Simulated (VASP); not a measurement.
The system is Ni.

```
Ni
1.0
     2.48875    0.00000    0.00000
    -1.24437    2.15532    0.00000
     0.00000    0.00000    4.06412
Ni
2
Direct
  0.33333 0.66667 0.25000
  0.66667 0.33333 0.75000
```

This isn't the form of Ni at room conditions, which is fcc.

* Program: VASP 6.6.1
* Task: relaxation of cell and atoms
* Functional: PBEsol
* Potentials or basis: VASP PAW PBE potentials, release 64 (Ni)
* Cutoff: 600 eV
* k mesh: 21 × 21 × 10
* Occupations: gaussian, width 0.1 eV
* Spin: no spin polarisation

At the start: pressure -10.3 GPa; volume 10.90 Å³/atom.

**Question.** How do energy, volume and symmetry change on relaxing?

**Answer.** Over 9 steps the energy falls by 19.0 meV/atom and the volume is 10.36 Å³/atom (-5.0 %); space group P6_3/mmc (No. 194, to 0.05 Å).

Step by step:
| step | energy change (eV) | largest force (eV/Å) | pressure (GPa) | volume (Å³) |
| --- | --- | --- | --- | --- |
| 1 | 0.0000 | 0.0000 | -10.31 | 21.80 |
| 2 | 0.0045 | 0.0000 | 13.58 | 19.66 |
| 3 | -0.0375 | 0.0000 | -0.03 | 20.72 |
| 4 | -0.0375 | 0.0000 | 0.22 | 20.69 |
| 5 | -0.0380 | 0.0000 | 0.19 | 20.70 |
| 6 | -0.0381 | 0.0000 | 0.15 | 20.70 |
| 7 | -0.0381 | 0.0000 | 0.20 | 20.70 |
| 8 | -0.0380 | 0.0000 | -0.25 | 20.74 |
| 9 | -0.0381 | 0.0000 | 0.01 | 20.71 |

Final structure:
```xyz
2
Lattice="2.4377 0.0000 0.0000 -1.2188 2.1111 0.0000 0.0000 0.0000 4.0248" Properties=species:S:1:pos:R:3 pbc="T T T"
Ni    0.0000    1.4074    1.0062
Ni    1.2188    0.7037    3.0186
```

Caveat: the PAW data sets were made with another functional, which shifts forces and pressure a little; the run has no spin polarisation.

Cost: the PBEsol cell relaxation behind this (2 atoms in its input) needed 3.9 min of wall time on one MPI rank of Intel Xeon Platinum 8488C (Sapphire Rapids). The command was `mpirun -np 1 vasp_std > vasp.out`. The host was shared, so the time is rough.
